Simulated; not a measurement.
# BeZn2Te3: competing structures

Computed with an electronic-structure code, DFT PBE, scalar-relativistic, plane waves, PAW. All cells share a 420 eV cutoff and Γ-centred k meshes spaced at most about 0.3 Å⁻¹ (about 0.25 or finer for metals, 2π included). No spin polarisation.

Formation energies are uncorrected and refer to the elements' standard structures at the same level.

These are static total energies at zero pressure. Larger cells and other orderings weren't all tried, so the list isn't exhaustive. Weakly bound directions are ill-defined at this level, which has no dispersion term (P4mm), and this can change margins and order among such cells. These runs have no spin–orbit coupling, which can matter for Te. Kohn–Sham gaps at this level usually fall short of measured ones. The missing spin–orbit coupling can work the other way here. The reference form of Te is held partly by dispersion forces, which this level lacks.

Invented guesses were relaxed alike, and ends that match in structure were merged. ΔE counts from the first row. Coordination counts Te atoms around Be and Zn (those within 1.25 times the shortest such distance or 1.15 times the sum of covalent radii; a plus sign parts nearer from farther groups; the shortest distance is added where it is long for a bond; a slash parts the counts of unlike sites). The ends were matched against large subsets of the Crystallography Open Database and the Materials Project, so a missing match doesn't prove that a structure is unreported.

```
#                            reached from  type and space group  atoms  Å³/atom                 coordination  ΔE (meV/atom)  gap on mesh (eV)  in databases                               checks
1  Be and Zn ordered on zinc blende sites        P3m1 (No. 156)      6     27.2                   Be 4, Zn 4              0              1.61      no match  no imaginary mode on a 2×2×1 q mesh
2     Be and Zn ordered on wurtzite sites      P6_3mc (No. 186)     12     27.2                   Be 4, Zn 4              6              1.57      no match                                    -
3    Be and Zn ordered on rock salt sites       P-3m1 (No. 164)      6     22.4                   Be 6, Zn 6            346              0.00      no match                                    -
4    Be and Zn ordered on rock salt sites      I4/mmm (No. 139)      6     22.5                   Be 6, Zn 6            360              0.00      no match                                    -
5                     Zr2As3S type (P4mm)         P4mm (No. 99)      6     28.9  Be 4, Zn 1+4/4+4 from 3.4 Å            633              0.00      no match                                    -
6                             random cell       P-62m (No. 189)      6     39.0        Be 3, Zn 3 from 3.2 Å            646              0.00      no match                                    -
7                             random cell      P4/mmm (No. 123)      6     29.7        Be 2 from 2.9 Å, Zn 4            857              0.00      no match                                    -
8                             random cell      P6/mmm (No. 191)      6     28.4        Be 6 from 3.5 Å, Zn 6            998              0.00      no match                                    -
9                  CeGa3Pd2 type (P6/mmm)      P6/mmm (No. 191)      6     28.6       Be 12 from 4.1 Å, Zn 6           1047              0.00      no match                                    -
```

The lowest: Space group P3m1 (No. 156), trigonal, a = 4.251 Å, c = 10.434 Å. Around Be lie 4 Te at 2.45–2.56 Å; Zn on its first site is surrounded by 4 Te at 2.64–2.66 Å; Zn on its second site is surrounded by 4 Te at 2.64–2.67 Å; around Te on its first site lie 1 Be at 2.45 Å and 3 Zn at 2.64 Å; Te on its second site is surrounded by 3 Be at 2.56 Å and 1 Zn at 2.67 Å; 1 more site not described. Its energy over the elements is −0.401 eV/atom. Whether it is stable depends on the other phases of the system, which aren't compared here. An observed structure of this formula, if there is one, may be missing.

```
Be Zn Te
1.0
     4.25084    0.00000    0.00000
    -2.12542    3.68133    0.00000
     0.00000    0.00000   10.43358
Be Zn Te
1 2 3
Direct
  0.33333 0.66667 0.66720
  0.00000 0.00000 0.99410
  0.66667 0.33333 0.34131
  0.33333 0.66667 0.90173
  0.66667 0.33333 0.59700
  0.00000 0.00000 0.24867
```

The second: Space group P6_3mc (No. 186), hexagonal, a = 4.236 Å, c = 21.005 Å. Around Be lie 4 Te at 2.46–2.56 Å; around Zn on its first site lie 4 Te at 2.64–2.67 Å; Zn on its second site is surrounded by 4 Te at 2.64–2.66 Å; around Te on its first site lie 1 Be at 2.46 Å and 3 Zn at 2.64 Å; 2 more sites not described. Counting Te atoms around Be and Zn, the first and the second both have Be 4, Zn 4. Shaken at random and relaxed again, row 1 came back. Shaken at random and relaxed again, row 2 came back. Cells without such a test can be saddle points. Some candidate types were left out of the draw beforehand, so a known form may be missing.
